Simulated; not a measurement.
All numbers below come from DFT PBE, scalar-relativistic, plane waves, PAW. Settings: cutoff 420 eV, Γ-centred meshes spaced at most about 0.3 Å⁻¹, and about 0.25 Å⁻¹ or finer for metals (2π included), Gaussian smearing. Spin is collinear.

Temperature and zero-point effects are left out.

Task: Order these relaxed structures of Co₂Ru by energy, lowest first, with the energy over the lowest of them.
A.
(parallel moments up to 1.0 μB)
```
CELL_PARAMETERS angstrom
0.00000 2.77091 2.77091
2.77091 0.00000 2.77091
2.77091 2.77091 0.00000
ATOMIC_POSITIONS crystal
Co 0.25000 0.25000 0.25000
Co 0.75000 0.75000 0.75000
Ru 0.00000 0.00000 0.00000
```

B.
(parallel moments up to 1.3 μB)
```
CELL_PARAMETERS angstrom
4.46959 0.00000 0.00000
-2.23479 3.87078 0.00000
0.00000 0.00000 4.10548
ATOMIC_POSITIONS crystal
Ru 0.66667 0.33333 0.00000
Ru 0.33333 0.66667 0.00000
Co 0.00000 0.00000 0.00000
Co 0.32414 0.00000 0.50000
Co 0.00000 0.32414 0.50000
Co 0.67586 0.67586 0.50000
```

Result: B (0 meV/atom), A (639 meV/atom). Forms: B P-62m; A fluorite type, Fm-3m. Counting all near atoms (those within 1.25 times the shortest distance at each site; a plus sign parts nearer from farther groups): B has Co 12, Ru 12; A has Co 4+6, Ru 8. Both come from invented guesses. The lowest form computed isn't among them: it has Ru and Co ordered on hcp sites, space group P-3m1 (No. 164), 12.1 Å³/atom and lies 21 meV/atom below the best shown. Even the lowest of the cells shown lies +0.12 eV/atom against the elements.

Another magnetic order may lie lower. Cells relaxed within their symmetry can be saddle points. Some types were kept out of the candidates beforehand, so the set may lack a known form.
